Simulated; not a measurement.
# Li started in the widest void in diamond Ge, 129 atoms, charge +1

All numbers come from an electronic-structure code (PAW, plane waves, no spin–orbit coupling) at the single k point (¼, ¼, ¼) without its symmetry partners. The atoms were relaxed with PBEsol in a fixed cell; other functionals are single points on those atoms unless said otherwise. The valence top and gap of the host come from its small cell on a dense mesh, with the band extrema sought between the mesh points, lined up by the mean potential, PBEsol gap 0.00 eV, r²SCAN gap 0.35 eV. The charge correction uses an assumed dielectric constant of 16.0.

Cell: a = 16.053 Å, b = 16.053 Å, c = 16.053 Å, α = 60.00°, β = 60.00°, γ = 60.00°.

Nearest atoms after relaxation, from the placed atom (for vacancies from the middle of the vacant sites): Ge at 2.53 Å, Ge at 2.53 Å, Ge at 2.54 Å, Ge at 2.56 Å, Ge at 2.85 Å, Ge at 2.86 Å, Ge at 2.86 Å, Ge at 2.86 Å.

Chemical potentials μ are those of reference phases of the elements at zero temperature by the same functional (the usual solids, diamond for C, grey Sn, and the molecules H2, N2, O2, F2, Cl2, Br2 and S8).

```
functional  E(defect) − E(host) − Σ nμ + q·E_VBM (eV)  monopole (eV)  alignment (eV)  formation energy at E_F = VBM (eV)  moment (μB)             wall time, shared host
    PBEsol                                      -0.30           0.09            0.00                               -0.21          0.0  15 s on NVIDIA GB200 (relaxation)
```

(1) Estimate the formation energy and moment that r²SCAN gives on these atoms.

r²SCAN one-electron levels near the gap (the ten most localised at most), from the host's valence top, not corrected for the charge's images:

```csv
level (eV),spin,filling,atoms sharing it,element of the atom with most weight
-0.08,up,1.00,127.9,spread
-0.08,up,1.00,127.9,spread
-0.08,down,1.00,127.9,spread
-0.08,down,1.00,127.9,spread
0.48,up,0.00,127.8,spread
0.48,down,0.00,127.8,spread
```

One k point and a cell of this size can leave errors of several tenths of an eV in such numbers.

Answers

(1) -0.24 eV at E_F = VBM (-0.33 eV before the monopole term 0.09 eV and the alignment 0.00 eV), moment 0.0 μB.

Lithium enters germanium here as an ion rather than as a partner in covalent bonds. Its 2s level lies far above the host's valence states, so the valence electron is easily given up, leaving a closed 1s shell. The zero moment fits this picture, as do the listed r²SCAN levels, which are all spread over the cell with no sign of a state bound to lithium. This agrees with lithium's known role as a shallow interstitial donor in germanium.

PBEsol and r²SCAN give nearly the same formation energy, -0.21 and -0.24 eV, probably because no localised defect orbital is occupied whose energy would depend strongly on the functional. Both values are too close to zero for their sign to establish spontaneous uptake from lithium metal. For this positive charge the cost rises with the Fermi level, so incorporation is easiest in p-type material, where lithium compensates acceptors. With only one charge state computed, the donor's ionisation energy remains undetermined.
